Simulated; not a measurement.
The elements of this relaxed trial crystal are hidden behind letters.

```
lattice vectors (Å)
   3.5193   -4.8278    0.0000
   3.5193    4.8278    0.0000
   0.0000    0.0000    3.5570
fractional positions
X 0.2203 0.7797 0.0000
X 0.2508 0.2508 0.5000
X 0.7492 0.7492 0.5000
X 0.7797 0.2203 0.0000
Z 0.0000 0.5000 0.5000
Z 0.5000 0.0000 0.5000
Z 0.5000 0.5000 0.0000
Q 0.0000 0.0000 0.0000
```

Theory: DFT PBE, scalar-relativistic, plane waves, PAW. Settings of the last relaxation (8-atom cell): 420 eV, 8×8×10 k points, Gaussian smearing of 0.10 eV, no spin polarisation.

* Space group: Cmmm (No. 65)
* Conventional cell: a = 7.039 Å, b = 9.656 Å, c = 3.557 Å
* Volume per atom: 15.11 Å³
* Density: 5.13 g/cm³
* Energy over the elements: −0.58 eV/atom
* Gap on the 8×8×10 mesh of the 8-atom cell: 0 eV (the bands overlap slightly)

Energies are uncorrected and count from the elements' standard states at the same level.

**Question.** X is a d-block element of period 4, Z is a p-block element of period 3 and Q is a p-block element of period 2. Which elements are they?

**Answer.** X = Zn, Z = S, Q = O, so the formula is Zn4S3O. Density times volume gives a mean mass of 5.13 × 15.11/1.6605 = 46.7 u per atom, and this set has 46.7 u. Zn on a site of symmetry m2m is surrounded by 1 O at 2.13 Å, 4 S at 2.52 Å and 1 S at 2.70 Å; S on a site of symmetry 2/m is surrounded by 6 Zn at 2.41–2.52 Å; O has 2 Zn at 2.13 Å and 4 Zn at 2.51 Å; 2 more sites not described. Other sets within the hints have nearly the same mass, so mass alone doesn't settle it; this one was computed.

The zero gap may come from the functional, which often closes small gaps. Symmetry constrained the relaxation, so the result can be a saddle point. Another cell of Zn4S3O relaxed alike, in P-4m2, lies 0.33 eV/atom lower, so this cell isn't the stable form at this level.

Wall-clock times with 8 atoms in the input, where recorded: PBE single point (3 runs), 3.4 to 14 s each; PBE cell relaxation (3 runs), 33 to 62 s each. They ran on one thread of AMD EPYC 9R45 (Zen 5). Launch command: `dft run input.yaml --threads 1 --pin off --max-ram 2560MiB --backend cpu --events-out ev --progress --plain --runs-dir out`. This isn't a like-for-like benchmark. The hosts were shared, and the program was a development build.
